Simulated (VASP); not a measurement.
# CuI: layer in an electric field

CuI, sheet, 8 atoms in the cell. RPBE; PAW potentials I, Cu (PBE set).

Vacuum (Å): 24; k-point spacing in the plane (1/Å): 0.16; In-plane mesh in multiples of three: yes; Starting cell: layer relaxed first with the same functional; Layers: 2; Field step (eV/Å): 0.05.

## Input

INCAR.step1:
```
SYSTEM = CuI
ALGO = Normal
AMIN = 0.01
DIPOL = 0.5 0.5 0.5
EDIFF = 1E-7
EFIELD = -0.05
ENCUT = 525
GGA = RP
IDIPOL = 3
ISMEAR = 0
KPAR = 4
LASPH = .TRUE.
LCHARG = .FALSE.
LDIPOL = .TRUE.
LREAL = .FALSE.
LWAVE = .FALSE.
NELM = 150
PREC = Accurate
SIGMA = 0.02
```

INCAR.step2, as INCAR.step1 but for:
```
- EFIELD = -0.05
```

INCAR.step3 changes the same tag again: EFIELD = 0.05.

KPOINTS:
```
Automatic mesh
0
Gamma
  12 12 1
  0 0 0
```

POSCAR:
```
CuI
1.0
    4.2694775942      0.0000000000      0.0000000000
   -2.1347387971      3.6974760575      0.0000000000
    0.0000000000      0.0000000000     34.6458226340
I Cu
4 4
Direct
    0.0000000000      0.0000000000      0.3463621034
    0.3333333334      0.6666666666      0.4570754155
    0.3333333333      0.6666666667      0.5429245845
    0.6666666667      1.3333333333      0.6536378966
    0.3333333334      0.6666666666      0.3810908302
    0.0000000000      0.0000000000      0.4223466998
    0.6666666667      1.3333333333      0.5776533112
    0.3333333333      0.6666666667      0.6189091809
```

Commands (each step's output is kept before the next begins):
```
cat potpaw_PBE.64/I/POTCAR potpaw_PBE.64/Cu/POTCAR > POTCAR
cp INCAR.step1 INCAR
mpirun -np 4 vasp_std > vasp.out
rm WAVECAR CHG
cp INCAR.step2 INCAR
mpirun -np 4 vasp_std > vasp.out
rm WAVECAR CHG
cp INCAR.step3 INCAR
mpirun -np 4 vasp_std > vasp.out
```

## Result

- Polarisability along the normal (Å³ per cell): 15.05
- 4 pi alpha over area (Å): 11.98

Field series:

| EFIELD (eV/Å) | dipole along z (e Å, as printed) | gap on the mesh (eV) |
|---|---|---|
| -0.050 | -0.0523 | 1.780 |
| 0.000 | -0.0000 | 1.781 |
| 0.050 | 0.0523 | 1.780 |

Limits: The ions are held, so this is the electronic part of the response; the two layers are stacked at a typed spacing and shift, which needn't be a natural stacking, and only the single layer was relaxed.

VASP 6.6.1 took 1481 s on 4 cores (Intel Xeon Platinum 8559C (Emerald Rapids)), a shared host.
